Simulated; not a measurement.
## Two states of NiCl2

```yaml
crystal:
  lattice:
    - [5.60985, 0.00000, 0.00000]
    - [0.00000, 5.60985, 0.00000]
    - [0.00000, 0.00000, 3.68765]
  atoms:
    - { symbol: Ni, position: [0.00000, 0.00000, 0.00000] }
    - { symbol: Ni, position: [0.50000, 0.50000, 0.50000] }
    - { symbol: Cl, position: [0.30400, 0.30400, 0.00000] }
    - { symbol: Cl, position: [0.69600, 0.69600, 0.00000] }
    - { symbol: Cl, position: [0.80400, 0.19600, 0.50000] }
    - { symbol: Cl, position: [0.19600, 0.80400, 0.50000] }
```

Level: PBE, with U_eff = 3.6 eV on Ni d (all-electron-ortho-atomic projectors); 420 eV; 4×4×6 Γ-centred mesh; fermi-dirac occupations (width 0.0865 eV); the program, fixed geometry.

State A: Ni1 up, Ni2 up (collinear spin). State B: Ni1 up, Ni2 down (collinear spin).

Task: Compare the two self-consistent states.

Result: State B is lower by 24.0 meV an atom at zero smearing.

```
state  free energy (meV/atom)  largest moment in a small sphere (μB)  net moment (μB/cell)  gap on mesh (eV)  pressure (GPa)  largest force (eV/Å)
    A                    24.0                                   1.64                  4.00              1.35             2.0                  0.01
    B                     0.0                                   1.57                  0.00              1.81             1.4                  0.01
```

Origin: a known structure type with other elements, at an estimated volume, so it need not be a known compound. Caveats: gaps of Fe, Co and Ni magnets come out low on these datasets.

Of two timed runs behind this (inputs of 6 atoms), the shorter needed 61 s of wall time and the longer 83 s, on one thread (processor not recorded). The program was a development build.
